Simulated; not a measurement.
**Phases of InP at 16 GPa**

Structure types of InP are relaxed in primitive cells with their symmetry kept at 16 GPa, on PAW files; LAPW relaxes the small cells further and takes the PAW cell for the others (marked *). The enthalpy is E + pV at zero temperature, without zero-point motion. Only the types listed were tried, and differences under about 5 meV/atom are mesh noise. The real phase may be another.

Level of theory: DFT with PBE, scalar-relativistic, in the program; Fermi–Dirac smearing of 0.05 eV, no spin polarisation. LAPW: all electrons, basis error target 0.5 meV/atom; PAW: frozen-core files, cutoff 420 eV.

k meshes: rocksalt 14×14×14, CsCl 13×13×13, zincblende 12×12×12, wurtzite 9×9×5, NiAs 10×10×6.

**Question.** Which type is lowest in enthalpy, and by how much?

**Answer.** rocksalt, 85 meV/atom below NiAs. The whole table:

```json
{"start type": "rocksalt", "ends as": "rocksalt, Fm-3m", "a, b, c (Å)": "5.268, 5.268, 5.268", "V (Å³/atom)": "18.27", "H − H(lowest), LAPW (meV/atom)": "0.0", "same, PAW": "0.0"}
{"start type": "CsCl", "ends as": "CsCl, Pm-3m", "a, b, c (Å)": "3.260, 3.260, 3.260", "V (Å³/atom)": "17.32", "H − H(lowest), LAPW (meV/atom)": "267.8", "same, PAW": "267.9"}
{"start type": "zincblende", "ends as": "zincblende, F-43m", "a, b, c (Å)": "5.616, 5.616, 5.616", "V (Å³/atom)": "22.14", "H − H(lowest), LAPW (meV/atom)": "194.0", "same, PAW": "193.9"}
{"start type": "wurtzite*", "ends as": "wurtzite, P6_3mc", "a, b, c (Å)": "3.955, 3.955, 6.529", "V (Å³/atom)": "22.12", "H − H(lowest), LAPW (meV/atom)": "198.2", "same, PAW": "198.1"}
{"start type": "NiAs*", "ends as": "NiAs, P6_3/mmc", "a, b, c (Å)": "3.657, 3.657, 6.388", "V (Å³/atom)": "18.50", "H − H(lowest), LAPW (meV/atom)": "84.9", "same, PAW": "85.0"}
```

**Question.** Split the lead of rocksalt over NiAs into energy and pV.

**Answer.** For NiAs less rocksalt: ΔE = +62.4 meV/atom, and p·ΔV = 16 GPa × +0.2257 Å³ × 6.242 meV/(GPa·Å³) = +22.5 meV/atom, together 84.9 meV/atom. rocksalt wins on both counts.

Timing: 10 timed runs behind this (inputs of 2 to 4 atoms) took 2.8 to 32 s of wall time each (median 19 s), on one thread of Intel Xeon 6975P-C (Granite Rapids). Launch command: `dft run input.yaml --threads 1 --pin off --max-ram 3584MiB --backend cpu --events-out ev --progress --plain --runs-dir out`. The hosts were shared with other jobs. The program was a development build.
